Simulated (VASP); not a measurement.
Write the native input for VASP 6.6.1 that does the following.

```
Task                   : single point
Functional             : PBE
Dispersion             : D3(BJ)
Potentials or basis    : VASP PAW PBE potentials, release 64 (C, Si)
Cutoff                 : 520 eV
k mesh                 : 9 × 9 × 1
Occupations            : gaussian, width 0.02 eV
Spin                   : no spin polarisation
Dipole correction      : yes
Further INCAR settings : ALGO = Normal; EDIFF = 1e-06; NBANDS = 11
```

The structure of SiC lies in POSCAR:

```
SiC
1.0
    3.0912139997      0.0000000000      0.0000000000
   -1.5456069998      2.6770698523      0.0000000000
    0.0000000000      0.0000000000     28.0000000000
C Si
1 1
Direct
    0.3333333333      0.6666666667      0.5000000000
    0.6666666667      0.3333333333      0.5000000000
```

The cell was built by a generator and needn't be a form met in nature.

These files were run (other wordings do the same):

INCAR

```
SYSTEM = SiC
ALGO = Normal ; DIPOL = 0.5 0.5 0.500
EDIFF = 1E-6 ; ENCUT = 520
GGA = PE ; IDIPOL = 3
ISIF = 2 ; ISMEAR = 0
IVDW = 12 ; LASPH = .True.
LCHARG = .False. ; LDIPOL = .True.
LREAL = .False. ; LWAVE = .False.
NBANDS = 11 ; NELM = 60
PREC = Accurate ; SIGMA = 0.02
```

KPOINTS

```
k-points
0
Gamma
  9 9 1
  0 0 0
```

Potentials or basis: VASP PAW PBE potentials, release 64 (C, Si).

Run with:

```sh
$ cat potpaw_PBE.64/C/POTCAR potpaw_PBE.64/Si/POTCAR > POTCAR
$ mpirun -np 1 vasp_std > vasp.out
```

Results of the run:

```
Band gap on the k mesh     : 2.57 eV, direct
Dispersion energy per atom : -0.122 eV
```

It took 27 s on 1 thread of Intel(R) Xeon(R) 6975P-C (Granite Rapids) (shared host), peak memory 0.34 GiB.
